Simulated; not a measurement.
Input and command of a plane-wave DFT calculation:

```yaml
crystal:
  lattice:
    - [2.6985470041, 0.0, 0.0]
    - [-1.349273502, 2.3370102589, 0.0]
    - [0.0, 0.0, 32.0]
  atoms:
    - { symbol: Ni, position: [0.0, 0.0, 0.5] }
    - { symbol: O, position: [0.3333333333, 0.6666666667, 0.5295511837] }
    - { symbol: O, position: [0.6666666667, 0.3333333333, 0.4704488163] }
  periodic: [true, true, false]
basis:
  ecutwfc: 420
kpoints:
  mp_grid: { grid: [12, 12, 1] }
  band_path:
    path:
      - [0, 0, 0]
      - [0.5, 0, 0]
      - [0.3333333333333, 0.3333333333333, 0]
      - [0, 0, 0]
    npoints: 8
hamiltonian:
  xc: pbe
  dispersion: d3bj
scf:
  occupations: { method: gaussian, width: 0.02 }
output:
  forces: true
  stress: true
  eigenvalues: true
  write_density: true
  write_potential: true
  elf: true
  volumetric_format: npy
relax:
  adjacent_minimum: "off"
  f_tol: 0.01
  max_steps: 40
```

```bash
dft run input.yaml --threads 2 --pin off --max-ram 5120MiB --backend cpu --events-out ev --progress --plain --runs-dir out
```

Processor: Intel(R) Xeon(R) Platinum 8488C (Sapphire Rapids), 2 threads, on a host shared with other jobs.

**Question.** How long does it run, and how much memory does it take?

**Answer.** About 19 s on 2 threads of Intel(R) Xeon(R) Platinum 8488C (Sapphire Rapids), with other jobs on the host, peak memory 0.5 GiB. It solves 19 bands at 19 k points (the mesh reduced by symmetry) with about 3989 plane waves, in 28 SCF iterations over 5 ionic steps.
